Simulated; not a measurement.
## Structure optimisation: scandium, bcc

The calculation used an electronic-structure code, DFT, PBE, plane waves (420 eV) with PAW, scalar-relativistic.

k-point mesh 12×12×12, Fermi-Dirac smearing 0.05 eV, starting moments 1.00 μB. Cell and atoms relax.

Starting structure:

```yaml
crystal:
  lattice:
    - [-1.8420678645, 1.8420678645, 1.8420678645]
    - [1.8420678645, -1.8420678645, 1.8420678645]
    - [1.8420678645, 1.8420678645, -1.8420678645]
  atoms:
    - { symbol: Sc, position: [0.0, 0.0, 0.0], spin: 1.0 }
hamiltonian:
  xc: pbe
  pseudopotentials:
    kind: paw
    paw:
      Sc: "pseudopotentials/Sc.paw"
basis:
  ecutwfc: 420
  fft_grid_basis: typed
kpoints:
  mp_grid: { grid: [12, 12, 12], shift: [0, 0, 0] }
magnetization:
  spin_polarized: true
scf:
  occupations: { method: fermi_dirac, width: 0.05 }
relax:
  max_steps: 60
  f_tol: 0.01
  cell: {}
```

**Question.** What cell does the relaxation end in?

**Answer.** Im-3m with a = 3.677 Å; 24.85 Å³ per atom against 25.00 at the start (-0.6 %).

**Question.** How much energy does the relaxation gain?

**Answer.** 0.1 meV per atom.

**Question.** Which magnetic state does it end in?

**Answer.** non-magnetic.

Time and hardware: a run of the PBE relaxation behind this took 5.3 s on 2 threads of Arm Neoverse V1, with a peak memory of 0.29 GiB. Command: `dft run input.yaml --threads 2 --pin off --max-ram 6144MiB --backend cpu --events-out ev --progress --plain --runs-dir out`. The host was shared with other jobs. The program was a development build.
